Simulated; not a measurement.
Consider a crystal of NaCl in space group Pm-3m (No. 221), with Na on 3d; Cl on 3c. The guess for NaCl was made by a generator: 4-connected net, two elements alternating.

All numbers below come from an electronic-structure code, DFT PBE, scalar-relativistic, plane waves, PAW. Cutoff 420 eV, Γ-centred mesh, Gaussian smearing, no spin polarisation.

Energies over the elements count from the elements' standard structures at the same level (Cl₂ as a molecule), with no fitted energy shifts.

Problem. Give the relaxed lattice parameters and positions.

Solution.

Space group Pm-3m (No. 221). a = 5.517 Å, b = 5.517 Å, c = 5.517 Å, α = 90.00°, β = 90.00°, γ = 90.00°
| atom | site | symmetry | x | y | z |
| --- | --- | --- | --- | --- | --- |
| Na | 3d | 4/mm.m | 0.0000 | 0.5000 | 0.0000 |
| Cl | 3c | 4/mm.m | 0.5000 | 0.0000 | 0.5000 |

Na has 4 Cl at 2.76 Å; around Cl lie 4 Na at 2.76 Å.

Problem. Where does its energy lie, and is it a metal?

Solution. The formation energy is −1.513 eV/atom and the gap on the 6×6×6 mesh of the 6-atom cell is 2.38 eV.

The last run used Gaussian smearing of 0.02 eV. Kohn–Sham gaps at this level usually fall short of measured ones. Symmetry constrained the relaxation, so the result can be a saddle point. Another cell of NaCl relaxed alike, in F-43m, lies 267 meV/atom lower, so this cell isn't the stable form at this level.

Wall-clock times, where recorded: PBE single point (6 atoms), 2.2 s; PBE cell relaxation (3 runs, 2 to 6 atoms), 3.1 to 14 s each. They ran on one thread of Arm Neoverse V2. Launch command: `dft run input.yaml --threads 1 --pin off --max-ram 2048MiB --backend cpu --events-out ev --progress --plain --runs-dir out`. The times give a sense of scale, and aren't a controlled comparison. The hosts were shared, and the program was a development build.
